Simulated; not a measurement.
CaS (CsCl type), relaxed with r2SCAN in a PAW code: space group Pm-3m (No. 221), cubic; a = 3.477 Å in the conventional setting, 21.02 Å³ an atom. Ca has 8 S at 3.01 Å; S has 8 Ca at 3.01 Å. The primitive cell holds 2 atoms in 42.03 Å³. (Calculated; spin-unpolarised; the phase may be known or hypothetical.)

Computed values: PBE gives a gap of 1.34 eV and PBE0 (25 % exact exchange) 2.96 eV; one over PBE's mean ε∞ is 0.157. HSE06 (6×6×6) gives a least gap of 2.26 eV, direct. r2SCAN's ε∞ is 5.68.

**What is the density?** The cell holds 1 Ca, 1 S: M = 1×40.078 + 1×32.060 = 72.14 u in V = 42.03 Å³. ρ = 1.66054 × M/V = 1.66054 × 72.14/42.03 = 2.850 g/cm³, for the static r2SCAN lattice.

**Taking the gap as linear in the share of unscreened exchange, estimate the gap of the hybrid whose share is 1/ε∞.** The slope is (2.96 − 1.34)/0.25 = 6.48 eV per unit share, so E_g ≈ 1.34 + 6.48 × 0.157 = 2.36 eV. The run with that share gives 2.34 eV (6×6×6 mesh), -0.02 eV from the straight line.

**At what wavelength does absorption set in by HSE06, excitons left aside?** λ = 1239.84 eV nm/E: 549 nm for the least gap. The direct edge lies in the visible range.

**What refractive index and reflectivity at normal incidence follow, below the gap and above the phonons?** n = √5.68 = 2.383; R = ((n − 1)/(n + 1))² = (1.383/3.383)² = 16.7 % a face.

The meshes of the hybrids are coarse, so their gaps aren't converged to the digits shown.

Timing: 9 timed runs behind this (inputs of 2 atoms) took 0.79 to 46 s of wall time each (median 11 s), on 2 threads of AMD EPYC 7R43 (Zen 3). For example: PBE band structure, 0.93 s; PBE relaxation, 1.5 s; r2SCAN relaxation, 4.8 s; PBE0 single point, 28 s; HSE06 single point, 37 s. This isn't a like-for-like benchmark. The hosts were shared, and the program was a development build.
